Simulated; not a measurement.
All numbers below come from an electronic-structure code, DFT PBE, scalar-relativistic, plane waves, PAW. Each cell gets a short relaxation within its symmetry: 420 eV, a coarse mesh through Γ, smearing of 0.2 eV, at most 16 steps to 0.08 eV/Å and 0.8 GPa. No spin polarisation. Energies are free energies per atom, good to about 0.1 eV/atom between metallic cells, end volumes are rough, and groups of ends are read at 0.1 Å.

Two trial cells of Al₃Cu₂, not yet relaxed:

A.

```cif
data_structure
_symmetry_space_group_name_H-M 'Immm'
_symmetry_Int_Tables_number 71
_cell_length_a 4.5390
_cell_length_b 4.9926
_cell_length_c 7.6515
_cell_angle_alpha 90.000
_cell_angle_beta 90.000
_cell_angle_gamma 90.000
_cell_volume 173.39
loop_
_atom_site_label
_atom_site_type_symbol
_atom_site_symmetry_multiplicity
_atom_site_Wyckoff_symbol
_atom_site_fract_x
_atom_site_fract_y
_atom_site_fract_z
_atom_site_occupancy
Al1 Al 4 j 0.00000 0.50000 0.63342 1
Al2 Al 2 a 0.00000 0.00000 0.00000 1
Cu1 Cu 4 f 0.24542 0.50000 0.00000 1
```

B.

```cif
data_structure
_symmetry_space_group_name_H-M 'Pm-3m'
_symmetry_Int_Tables_number 221
_cell_length_a 4.3870
_cell_length_b 4.3870
_cell_length_c 4.3870
_cell_angle_alpha 90.000
_cell_angle_beta 90.000
_cell_angle_gamma 90.000
_cell_volume 84.43
loop_
_atom_site_label
_atom_site_type_symbol
_atom_site_symmetry_multiplicity
_atom_site_Wyckoff_symbol
_atom_site_fract_x
_atom_site_fract_y
_atom_site_fract_z
_atom_site_occupancy
Al1 Al 3 c 0.00000 0.50000 0.50000 1
Cu1 Cu 1 a 0.00000 0.00000 0.00000 1
Cu2 Cu 1 b 0.50000 0.50000 0.50000 1
```

**Question.** Which is lower as given, and which after relaxing?

**Answer.** As given, B is lower by 0.25 eV/atom. Relaxed, A is lower by 0.50 eV/atom, so the order turns round. A goes from Immm at 17.3 Å³/atom to Immm at 14.8 Å³/atom and gains 0.78 eV/atom. B goes from Pm-3m at 16.9 Å³/atom to Pm-3m at 18.4 Å³/atom and gains 0.03 eV/atom. The closest pair in A goes from Al–Al at 2.04 Å to Cu–Cu at 2.38 Å. The closest pair in B goes from Al–Cu at 2.19 Å to Al–Cu at 2.26 Å. At the end: counting all near atoms (those within 1.25 times the shortest distance at each site; a plus sign parts nearer from farther groups; a slash parts the counts of unlike sites), A has Al 4+4/11, Cu 10 and B has Al 2, Cu 6/12+8.

Cost: of two of the runs behind this (PBE cell relaxation; inputs of 5 atoms), the shorter took 9.5 s of wall time and the longer 51 s, on one thread of AMD EPYC 7R43 (Zen 3). Launch command: `dft run input.yaml --threads 1 --pin off --max-ram 2560MiB --backend cpu --events-out ev --progress --plain --runs-dir out`. The hosts were shared, and the program was a development build.
